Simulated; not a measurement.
Method: DFT PBE, scalar-relativistic, plane waves, PAW. Cutoff 420 eV, Γ-centred meshes of about 0.25 Å⁻¹ or finer for metals and 0.3 Å⁻¹ for insulators (2π included), Gaussian smearing. No spin polarisation.

Temperature and zero-point effects are left out.

Two forms of KAgBi2As3 were relaxed alike.

A.

```
CELL_PARAMETERS angstrom
4.46851 0.00000 0.00000
-2.23426 3.86984 0.00000
0.00000 0.00000 13.82084
ATOMIC_POSITIONS crystal
K 0.00000 0.00000 0.45008
Ag 0.66667 0.33333 0.68250
Bi 0.33333 0.66667 0.19933
Bi 0.00000 0.00000 0.88540
As 0.33333 0.66667 0.97456
As 0.00000 0.00000 0.68136
As 0.66667 0.33333 0.29344
```

B.

```
CELL_PARAMETERS angstrom
5.28920 0.00000 0.00000
0.00000 5.28920 0.00000
0.00000 0.00000 7.84475
ATOMIC_POSITIONS crystal
K 0.00000 0.00000 0.50687
Ag 0.50000 0.50000 0.21891
Bi 0.50000 0.00000 0.85549
Bi 0.00000 0.50000 0.85549
As 0.00000 0.00000 0.08561
As 0.50000 0.00000 0.20461
As 0.00000 0.50000 0.20461
```

Problem. Which form is favoured at zero pressure, and by what margin per atom?

Solution. A is lower, by 43 meV/atom. A has space group P3m1 (No. 156), 34.1 Å³/atom and no gap on its mesh; B has space group P4mm (No. 99), 31.4 Å³/atom and no gap. Counting As atoms around Ag, Bi and K (those within 1.25 times the shortest such distance or 1.15 times the sum of covalent radii, 1.27 where that leaves under three; a plus sign parts nearer from farther groups), A has K 4, Ag 3, Bi 4 and B has K 5, Ag 4, Bi 1+2. The lower one is the more open, so pressure narrows the difference. In A, K is surrounded by 4 As at 3.20–3.37 Å; Ag is surrounded by 3 As at 2.58 Å; Bi on its first site has 3 As at 2.89 Å and 1 As at 3.11 Å; around As on its first site lie 3 Bi at 2.86 Å and 1 Bi at 3.11 Å; 3 more sites not described. In B, around K lie 1 As at 3.30 Å, 4 As at 3.55 Å and 4 Bi at 3.80 Å; Ag is surrounded by 4 As at 2.65 Å; around Bi lie 1 As at 2.74 Å, 2 As at 3.20 Å, 4 Bi at 3.74 Å and 2 K at 3.80 Å; As on a site of symmetry 4mm has 4 As at 2.80 Å, 4 Bi at 3.20 Å and 1 K at 3.30 Å; 1 more site not described. Both come from trial cells of a structure search, whose lowest cell (R3m, 28.9 Å³/atom) lies 102 meV/atom below the lower of the two.

Spin–orbit coupling, which can matter for Bi, is left out. Cells relaxed within their symmetry can be saddle points. Some types were kept out of the candidates beforehand, so the set may lack a known form.

Cost: 3 of the runs behind this (PBE cell relaxation; inputs of 7 atoms) needed 3.5 to 12 min of wall time each, on 1 to 4 threads of Arm Neoverse V2. Launch command of the longest: `dft run input.yaml --threads 1 --pin off --max-ram 2560MiB --backend cpu --events-out ev --progress --plain --runs-dir out`. The hosts were shared, so the times are rough. The program was a development build.
